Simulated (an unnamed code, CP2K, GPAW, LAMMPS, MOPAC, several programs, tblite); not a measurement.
# What each method gives for CsI (rocksalt)

Rocksalt CsI, relaxed with r2SCAN in the unnamed code, was computed with several methods. The symmetry is Fm-3m (No. 225, cubic); a = 7.786 Å in the conventional setting, 59.01 Å³ an atom. Around Cs lie 6 I at 3.89 Å; around I lie 6 Cs at 3.89 Å. The calculation is spin-unpolarised, and the structure need not be a phase that has been made.

```yaml
crystal:
  lattice:
    - [0.00000, 3.89321, 3.89321]
    - [3.89321, 0.00000, 3.89321]
    - [3.89321, 3.89321, 0.00000]
  atoms:
    - { symbol: Cs, position: [0.00000, 0.00000, 0.00000] }
    - { symbol: I, position: [0.50000, 0.50000, 0.50000] }
```

Gaps and times are for a single point on this cell; volume and bulk modulus come from each method's own relaxation or energy curve at fixed shape. Times are rough, from shared hosts (Arm Neoverse V2), and each method has its own mesh and cell size. PM6 (MOPAC): levels, charges or heat of formation failed a check of plausibility, so no values are given. A star marks a curve whose lowest point is an end point. PM6 (MOPAC), PM7 (MOPAC), GFN2-xTB (tblite) treat a cluster of cells at its zone centre, which samples few k points: where these miss a band edge, the gap comes out too large for that reason alone. Gaps from k meshes are read at a limited set of points (mesh, symmetry points, PBE's band edges), so each method's own least gap may be somewhat smaller. Force fields have no electrons; where one was fitted to this phase, its volume and modulus reflect the fit. xTB and the PM methods were fitted mostly to molecules, and can miss a solid's gap by electronvolts. Minimal bases can be far off for gaps. GLLB-SC's gap includes the derivative discontinuity. d marks a direct gap, i an indirect one (no mark: not told apart), a dash a value that wasn't computed or didn't pass its checks.

| method | kind | gap (eV) | own volume (Å³/atom) | bulk modulus (GPa) | atoms computed | processor time |
| --- | --- | --- | --- | --- | --- | --- |
| ffield.eim (LAMMPS) | force field | – | – | – | 2 | – |
| PM7 (MOPAC) | semi-empirical | 9.52 | – | – | 8 | – |
| PM6 (MOPAC) | semi-empirical | – | – | – | 8 | – |
| light PBE (260 eV, its own mesh) | light plane-wave | 3.90 d | – | – | 2 | 0.69 s |
| GFN2-xTB (tblite) | tight binding | 6.17 | – | – | 8 | – |
| PBE | semilocal | 3.92 d | 60.28 | 8 | 2 | 2.3 s |
| PBE/SZV (CP2K) | small basis | 3.18 d | 64.41* | – | 2 | – |
| r2SCAN | semilocal | 4.48 d | 59.01 | 10 | 2 | 6.3 s |
| GLLB-SC (GPAW) | model potential | 7.56 | – | – | 2 | – |
| PBE/DZVP (CP2K) | small basis | 3.88 d | 60.81 | 9 | 2 | – |
| PBE/single zeta (GPAW) | small basis | 3.85 d | – | – | 2 | – |

Against r2SCAN (4.48 eV) the nearest gap at the points sampled is that of PBE (-0.55 eV) and the farthest that of PM7 (MOPAC) (+5.04 eV). r2SCAN is only a yardstick of convenience: semilocal gaps usually lie below measured ones, which GLLB-SC and hybrids aim to mend.

Volumes against r2SCAN's: PBE +2.2 %, PBE/DZVP (CP2K) +3.0 %.

Runs without a result: GFN1-xTB (tblite) (single point).

Spin-orbit coupling is left out, which matters wherever the heavy atoms make up the band edges.
